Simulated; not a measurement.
Computed with DFT PBE, scalar-relativistic, plane waves, PAW. Settings: cutoff 420 eV, Γ-centred meshes spaced at most about 0.3 Å⁻¹, and about 0.25 Å⁻¹ or finer for metals (2π included), Gaussian smearing. Spin is collinear.

Each guess is relaxed in cell and atoms at zero pressure, on a coarse mesh first where it starts far from rest and then on a converged one. The steps can't lower the symmetry of the start, but it can rise. Energies are static (0 K, no zero-point motion).

Two unrelaxed guesses for GdSc₂F₃:

Guess 1. (collinear spin from parallel moments)

```
Gd Sc F
1.0
     4.17994    0.00000    0.00000
    -2.08997    3.61993    0.00000
     0.00000    0.00000    7.97761
Gd Sc F
1 2 3
Direct
  0.00000 0.00000 0.00000
  0.33333 0.66667 0.50000
  0.66667 0.33333 0.50000
  0.33333 0.66667 0.00000
  0.66667 0.33333 0.00000
  0.00000 0.00000 0.50000
```

Guess 2. (collinear spin from parallel moments)

```
Gd Sc F
1.0
     4.95541    0.00000    0.00000
    -2.47771    4.29151    0.00000
     0.00000    0.00000    5.35193
Gd Sc F
1 2 3
Direct
  0.00000 0.00000 0.50000
  0.66667 0.33333 0.80115
  0.33333 0.66667 0.19885
  0.50000 0.50000 0.00000
  0.00000 0.50000 0.00000
  0.50000 0.00000 0.00000
```

Question: Where do they end, and which end is lower?

Answer: Guess 1 ends lower, by 29 meV/atom. Guess 1: P6/mmm at 20.1 Å³/atom → P6/mmm at 23.1 Å³/atom; Guess 2: P-3m1 at 19.0 Å³/atom → P-3m1 at 23.9 Å³/atom. Counting F atoms around Gd and Sc (those within 1.25 times the shortest such distance or 1.15 times the sum of covalent radii; the shortest distance is added where it is long for a bond), the end of guess 1 has Gd 2, Sc 2 and the end of guess 2 has Gd 12 from 3.9 Å, Sc 3. End of guess 1. Conventional cell: a = 6.181 Å, c = 4.193 Å. Sc has 2 F at 2.10 Å; Gd has 2 F at 2.10 Å; F on a site of symmetry -6m2 has 2 Sc at 2.10 Å; 1 more site not described. End of guess 2. Conventional cell: a = 5.512 Å, c = 5.441 Å. Gd has 6 Sc at 3.50 Å and 12 F at 3.87 Å; around Sc lie 3 F at 2.03 Å and 3 Gd at 3.50 Å; F has 2 Sc at 2.03 Å, 4 F at 2.76 Å and 4 Gd at 3.87 Å.

Ends held by symmetry can be saddle points. Neither end is the lowest form computed: that has space group P6/mmm (No. 191) and lies 268 meV/atom below the better end. The k mesh leaves some 4 meV/atom of noise in the energy of each metallic cell. In such compounds of Gd a zero gap at this level may well be an artefact, since no Hubbard U is applied. The magnetic state reached may not be the lowest. Some types were kept out of the candidates beforehand, so the set may lack a known form.
